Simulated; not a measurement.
## GdSe (antiNiAs structure)

Computed with an electronic-structure code (plane waves, PAW, 420 eV cutoff): PBE+U (U_eff = 6 eV on Gd 4f), scalar-relativistic, collinear spin, 8×8×4 k-mesh, Gaussian smearing of 0.05 eV. The datasets are the program's generated set soft_2.

```xyz
4
Lattice="3.9884 0.0000 0.0000 -1.9942 3.4541 0.0000 0.0000 0.0000 7.3285" Properties=species:S:1:pos:R:3 pbc="T T T"
Gd    0.0000    2.3027    1.8321
Gd    1.9942    1.1514    5.4964
Se    0.0000    0.0000    0.0000
Se    0.0000    0.0000    3.6643
```

This is a trial structure; measured cells of the compound in the Crystallography Open Database are in space group Fm-3m (rock salt).

Magnetic state: antiferromagnetic, site spin moments Gd -7.24, 7.24 μB.

The cell above was scaled in volume, and shape and atoms were relaxed at each volume within its symmetry. Energies are counted from the cell above.

At this volume the pressure is -0.08 GPa.

```csv
V (Å³/atom),ΔE (meV/atom),P from the stress (GPa)
23.852,18.22,4.49
24.231,9.24,3.11
24.735,2.10,1.44
25.240,0.00,-0.08
25.745,2.43,-1.43
26.250,8.92,-2.65
27.007,25.35,-4.24
27.764,48.69,-5.59
```

**Question.** Do the energies and the pressures agree? Compare −ΔE/ΔV between neighbouring points (1 meV/Å³ = 0.1602 GPa) with the mean of their pressures.

**Answer.** 
| interval (Å³/atom) | −ΔE/ΔV (GPa) | mean P (GPa) |
| --- | --- | --- |
| 23.85 to 24.23 | 3.8 | 3.8 |
| 24.23 to 24.74 | 2.3 | 2.3 |
| 24.74 to 25.24 | 0.7 | 0.7 |
| 25.24 to 25.74 | -0.8 | -0.8 |
| 25.74 to 26.25 | -2.1 | -2.0 |
| 26.25 to 27.01 | -3.5 | -3.4 |
| 27.01 to 27.76 | -4.9 | -4.9 |
They differ by 0.03 GPa at most.

**Question.** What do the two routes give for V0, B0 and B0′?

**Answer.** A third-order Birch–Murnaghan fit of the energies: V0 = 25.21 Å³/atom, B0 = 72 GPa, B0′ = 4.5. A polynomial of P in ln V, with B = −dP/d ln V at P = 0: V0 = 25.21 Å³/atom, B0 = 72 GPa, B0′ = 4.3.

B0·V0 = 72.0 GPa × 25.21 Å³ = 11.33 eV/atom sets the scale: near the minimum ΔE ≈ ½ B0 V0 x², with x = V/V0 − 1, and a pressure of 0.7 GPa squeezes the volume by about 1 %. At the ends of the curve: x = −5.4 % predicts 16.5 meV/atom and the run gives 18.2; x = +10.1 % predicts 58.1 meV/atom and the run gives 48.7. The curve is steeper than the parabola on the compressed side and flatter on the expanded side: the bulk modulus rises with pressure.

Spin–orbit coupling, which matters for such heavy elements, is left out. The run wasn't fully tested for a lower electronic state. Site moments are of spin, integrated over atomic spheres.

Time and hardware: 8 of the runs behind this (inputs of 4 atoms) took 41 s to 2 min of wall time each (median 48 s), on 2 threads of Arm Neoverse V2. Launch command: `dft run input.yaml --threads 2 --pin off --max-ram 2662MiB --backend cpu --events-out ev --progress --plain --runs-dir out`. The hosts were shared with other jobs. The program was a development build.
